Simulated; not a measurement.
## Relaxing aluminium (omega (AlB2-type))

Method: DFT, r2SCAN, plane waves (500 eV) with PAW, scalar-relativistic. (PAW data from PBE, frozen cores regenerated.)

k-point mesh 8×8×11, Fermi-Dirac smearing 0.1 eV, no spin polarisation. Cell and atoms relax.

Starting structure:

```yaml
crystal:
  lattice:
    - [4.5439481664, 0.0, 0.0]
    - [-2.2719740832, 3.9351745456, 0.0]
    - [0.0, 0.0, 2.785440226]
  atoms:
    - { symbol: Al, position: [0.0, 0.0, 0.0] }
    - { symbol: Al, position: [0.3333333333, 0.6666666667, 0.5] }
    - { symbol: Al, position: [0.6666666667, 0.3333333333, 0.5] }
hamiltonian:
  xc: r2scan
  pseudopotentials:
    kind: paw
    paw:
      Al: "pseudopotentials/Al.paw"
basis:
  ecutwfc: 500
  fft_grid_basis: typed
kpoints:
  mp_grid: { grid: [8, 8, 11], shift: [0, 0, 0] }
magnetization:
  spin_polarized: false
scf:
  occupations: { method: fermi_dirac, width: 0.1 }
relax:
  max_steps: 60
  f_tol: 0.01
  cell: {}
```

Q: The pressure at the start is -0.5 GPa. By how much does the volume change?

A: From 16.60 to 16.50 Å³ per atom, -0.6 %. The final cell has a = 4.517 Å, c = 2.801 Å (c/a = 0.620).

Q: How much energy does the relaxation gain?

A: 0.4 meV per atom.

Time and hardware: the r2SCAN relaxation behind this (3 atoms in its input) needed 21 s of wall time on one thread of Intel Xeon Platinum 8259CL (Skylake/Cascade Lake). Launch command: `dft run input.yaml --threads 1 --pin off --max-ram 3584MiB --backend cpu --events-out ev --progress --plain --runs-dir out`. The host was shared, and the program was a development build.
